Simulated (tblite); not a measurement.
Settings test, tblite on GaN

Simulated with tblite 0.8.0. This is a test of settings. The cell was built from a prototype and was relaxed with r2SCAN in plane waves (unnamed code). It may be hypothetical. It is a single sheet, repeated along a and b, with vacuum along c. All runs are without spin polarisation.

The sheet's in-plane cell has a = 3.181 Å, b = 3.181 Å (γ = 120.0°), and its outermost atoms lie 0.00 Å apart along the normal. Ga has 3 N at 1.84 Å; N has 3 Ga at 1.84 Å.

The base run uses GFN1-xTB on a cluster of 18 atoms.

```python
import json
from ase import Atoms
from ase.build import make_supercell
from ase.units import Bohr, GPa, Hartree
from tblite.interface import Calculator

atoms = Atoms(['Ga', 'N'],
              cell=[[3.18064414, 0.0, 0.0], [-1.59032207, 2.75451863, 0.0], [0.0, 0.0, 24.6]],
              scaled_positions=[[0.333333333, 0.666666667, 0.333333333], [0.666666667, 0.333333333, 0.333333333]],
              pbc=True)
cluster = make_supercell(atoms, [[3, 0, 0], [0, 3, 0], [0, 0, 1]])
calc = Calculator('GFN1-xTB', cluster.numbers, cluster.positions / Bohr, lattice=cluster.cell[:] / Bohr, periodic=cluster.pbc)
calc.set('temperature', 0.02 / Hartree)
calc.set('max-iter', 150)
res = calc.singlepoint()
levels = res.get('orbital-energies') * Hartree
nv = round(res.get('orbital-occupations').sum() / 2)
cells = len(cluster) // len(atoms)
out = {'energy_per_cell': res.get('energy') * Hartree / cells, 'homo': levels[nv - 1], 'lumo': levels[nv],
       'stress': (-res.get('virial') * Hartree / cluster.get_volume() / GPa).tolist(), 'charges': res.get('charges')[:len(atoms)].tolist(), 'electrons': 2 * nv / cells}
json.dump(out, open('results.json', 'w'))
for key, value in out.items():
    print(key, value)
```

Command: `python run.py`. It took 0.65 s on 1 thread of Arm Neoverse V2 (shared host), peak memory 0.097 GiB.

It converged with a gap of 3.12 eV. xTB was fitted to molecules, so gaps, charges and pressures of solids can be far off.

Each further run moved one setting: temperature (electronic temperature in eV); mixer-damping (damping of the charge mixer); accuracy (scale of the thresholds); max-iter (limit on cycles); cluster (size of the cluster in conventional cells). Changes are from the base run, which isn't itself converged in every setting; energies of another Hamiltonian, functional, basis or charge aren't compared, and those at a high electronic temperature are mostly its entropy term.

| setting | how it ended | gap change (eV) | energy change (meV/atom) | pressure change (GPa) | time (s) |
| --- | --- | --- | --- | --- | --- |
| temperature = 0.001 | converged | 0.00 | 0.0 | – | 0.65 |
| mixer-damping = 0.7 | converged | 0.00 | 0.0 | – | 0.66 |
| accuracy = 0.01 | converged | 0.00 | 0.0 | – | 0.67 |
| max-iter = 2 (poor on purpose) | not converged | – | – | – | 0.64 |
| cluster = 1x1x1 (poor on purpose) | converged | -1.12 | 4172.2 | – | 0.51 |
| cluster = 4x4x1 | converged | 0.02 | -47.5 | – | 0.8 |

temperature = 0.001 changes nothing that matters here. mixer-damping = 0.7 changes nothing that matters here. accuracy = 0.01 changes nothing that matters here. With max-iter = 2 the cycle ended unconverged.

The end of the log, shortened, for max-iter = 2:

```
------------------------------------------------------------
  cycle        total energy    energy error   density error
------------------------------------------------------------
      1     -37.82756418622  -3.8033382E+01   9.8532185E-01
      2     -40.12054637169  -2.2929822E+00   3.6105117E-01
------------------------------------------------------------
 total:                                   0.137 sec
tblite.exceptions.TBLiteRuntimeError: SCF not converged in 2 cycles
```

Spin-orbit coupling is left out.
